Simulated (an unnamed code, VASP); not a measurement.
One calculation of YN, two programs

File POSCAR:

```
YN
1.0
    0.0000000000      2.6337218772      2.6337218772
    2.6337218772      0.0000000000      2.6337218772
    2.6337218772      2.6337218772      0.0000000000
Y N
1 1
Direct
    0.0000000000      0.0000000000      0.0000000000
    0.2500000000      0.2500000000      0.2500000000
```

INCAR.step1

```
ALGO = Normal
EDIFF = 1E-5
ENCUT = 520
GGA = PE
ISIF = 2
ISMEAR = 0
LASPH = T
LREAL = F
LWAVE = T
NBANDS = 15
NELM = 100
PREC = Accurate
SIGMA = 0.01
```

File INCAR.step2:

```
ALGO = Normal
EDIFF = 1E-6
ENCUT = 520
GGA = PE
HFSCREEN = 0.2079
ISIF = 2
ISMEAR = 0
ISTART = 1
LASPH = T
LCHARG = T
LELF = T
LHFCALC = T
LREAL = F
LVHAR = T
LWAVE = F
NBANDS = 15
NELM = 100
PREC = Accurate
PRECFOCK = Normal
SIGMA = 0.01
```

KPOINTS

```
k-points
0
Gamma
  4 4 4
```

Input for the unnamed code:

```yaml
crystal:
  lattice:
    - [0.0, 2.6337218772, 2.6337218772]
    - [2.6337218772, 0.0, 2.6337218772]
    - [2.6337218772, 2.6337218772, 0.0]
  atoms:
    - { symbol: "Y", position: [0.0, 0.0, 0.0] }
    - { symbol: "N", position: [0.25, 0.25, 0.25] }
kpoints:
  mp_grid: { grid: [4, 4, 4] }
hamiltonian:
  xc: hse06
scf:
  occupations: { method: fixed }
  n_extra_bands: 4
output:
  forces: true
  stress: true
  eigenvalues: true
```

The cell was built by a generator and needn't be a form met in nature.

Alike in both runs: task single point; functional HSE06; k mesh 4 × 4 × 4; no spin polarisation.

|  | VASP | unnamed code |
| --- | --- | --- |
| version | VASP 6.6.1 | unnamed code |
| potentials or method | VASP PAW PBE potentials, release 64 (Y_sv, N) | plane waves, PAW |
| plane-wave cutoff (eV) | 520 | 420 |
| occupations | gaussian, width 0.01 eV | fixed |
| valence electrons in the cell | 16 | 16 |

|  | VASP | unnamed code | unnamed code less VASP |
| --- | --- | --- | --- |
| gap on the k mesh at the Fermi level (eV) | 3.04 | 3.06 | +0.018 |
| pressure (GPa) | -1.3 | -1.1 | +0.27 |

The unnamed code warned: «stress_exchange_threshold_loose».

Caveats: the k mesh is coarse (spacing up to 0.52 Å⁻¹), so the values aren't converged, least of all with exact exchange; the PAW data sets were made with another functional, which shifts forces and pressure a little (VASP). A k mesh can miss the band edges.

Cost of the runs:

- unnamed code: 22 s of wall time on 4 threads (processor not recorded), started by `dft run input.yaml --threads 4 --pin off --max-ram 3686MiB --backend cpu --events-out ev --progress --plain --runs-dir out`.

Each time is that of a single run on a host shared with other jobs, which can slow it. A time includes anything else that the run computed. The unnamed code was a development build. These times show the scale of the cost.
